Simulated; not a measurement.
**Structure types of InP compared at 6.4 GPa**

Structure types of InP are relaxed in primitive cells with their symmetry kept at 6.4 GPa, on PAW files; LAPW relaxes the small cells further and takes the PAW cell for the others (marked *). The enthalpy is E + pV at zero temperature, without zero-point motion. Only the types listed were tried, and differences under about 5 meV/atom are mesh noise. The real phase may be another.

All numbers are PBE results (scalar-relativistic) from the program, with Fermi–Dirac smearing of 0.08 eV, no spin polarisation. Methods: LAPW: all electrons, basis error target 0.5 meV/atom; PAW: frozen-core files, cutoff 420 eV.

k meshes: rocksalt 13×13×13, CsCl 13×13×13, zincblende 12×12×12, wurtzite 9×9×5, NiAs 10×10×6.

**Question.** Which type is lowest in enthalpy, and by how much?

**Answer.** zincblende, 5 meV/atom below wurtzite. The whole table:

| start type | ends as | a, b, c (Å) | V (Å³/atom) | H − H(lowest), LAPW (meV/atom) | same, PAW |
| --- | --- | --- | --- | --- | --- |
| rocksalt | rocksalt, Fm-3m | 5.407, 5.407, 5.407 | 19.76 | 53.1 | 53.3 |
| CsCl | CsCl, Pm-3m | 3.355, 3.355, 3.355 | 18.88 | 378.0 | 378.4 |
| zincblende | zincblende, F-43m | 5.788, 5.788, 5.788 | 24.24 | 0.0 | 0.0 |
| wurtzite* | wurtzite, P6_3mc | 4.083, 4.083, 6.712 | 24.22 | 5.3 | 5.3 |
| NiAs* | NiAs, P6_3/mmc | 3.770, 3.770, 6.514 | 20.04 | 124.2 | 124.5 |

Time and hardware: 10 timed runs behind this (inputs of 2 to 4 atoms) took 14 to 82 s of wall time each (median 38 s), on one thread of Arm Neoverse V1. Launch command: `dft run input.yaml --threads 1 --pin off --max-ram 3584MiB --backend cpu --events-out ev --progress --plain --runs-dir out`. The hosts were shared with other jobs. The program was a development build.
